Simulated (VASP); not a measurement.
Mg2Sn in VASP 6.6.1, single-point calculation

INCAR

```
ISMEAR = -1
LCHARG = .FALSE.
ISIF = 2
IBRION = -1
ENCUT = 520
LWAVE = .FALSE.
LREAL = .FALSE.
NELM = 52
SIGMA = 0.02
NBANDS = 7
LASPH = .TRUE.
PREC = Accurate
EDIFF = 1E-7
NSW = 0
GGA = PE
```

KPOINTS

```
KPOINTS created by Atomic Simulation Environment
0
Gamma
6 6 6
0 0 0
```

POSCAR

```
Sn Mg
 1.0000000000000000
     0.1351974113000000    3.3799352820999999    3.3799352820999999
     3.3799352820999999    0.1351974113000000    3.3799352820999999
     3.3799352820999999    3.3799352820999999    0.1351974113000000
 Sn  Mg
   1   2
Cartesian
 -0.0000000000000000  0.0000000000000000 -0.0000000000000000
  1.7032737267218507  1.7032737267218510  1.7032737267218510
  5.1917942487781508  5.1917942487781508  5.1917942487781499
```

The recommended PBE PAW datasets give the neutral cell 18 valence electrons.

Command

```
mpirun -np 1 vasp_std
```

Standard output (part)

```
POSCAR found type information on POSCAR SnMg
 POSCAR found :  2 types and       3 ions
 LDA part: xc-table for (Slater+PW92), standard interpolation
|     EEEEEEE  RRRRRR   RRRRRR   OOOOOOO  RRRRRR      ###     ###     ###     |
|     E        R     R  R     R  O     O  R     R     ###     ###     ###     |
|     E        R     R  R     R  O     O  R     R     ###     ###     ###     |
|     EEEEE    RRRRRR   RRRRRR   O     O  RRRRRR       #       #       #      |
|     E        R    R   R    R   O     O  R    R      ###     ###     ###     |
|     EEEEEEE  R     R  R     R  OOOOOOO  R     R     ###     ###     ###     |
|     The number of bands is not sufficient to hold all electrons. I am       |
|     sorry, but this calculation does not make sense. If you want to         |
|     calculate only selected states, you need to set either EFERMI or        |
|     EREF. EREF specifies around which energy states are supposed to be      |
|     calculated.                                                             |
|     I found NBANDS = 7, NELECT = 18.                                        |
|       ---->  I REFUSE TO CONTINUE WITH THIS SICK JOB ... BYE!!! <----       |
```

VASP stopped before the first electronic step.

Task: Find the fault in these files.

Result: Too few bands. VASP stopped before the first electronic step.

Time and hardware: the VASP run behind this (3 atoms in its input) lasted 0.8 s of wall time on one MPI rank of Intel Xeon Platinum 8488C. The host was shared with other jobs.
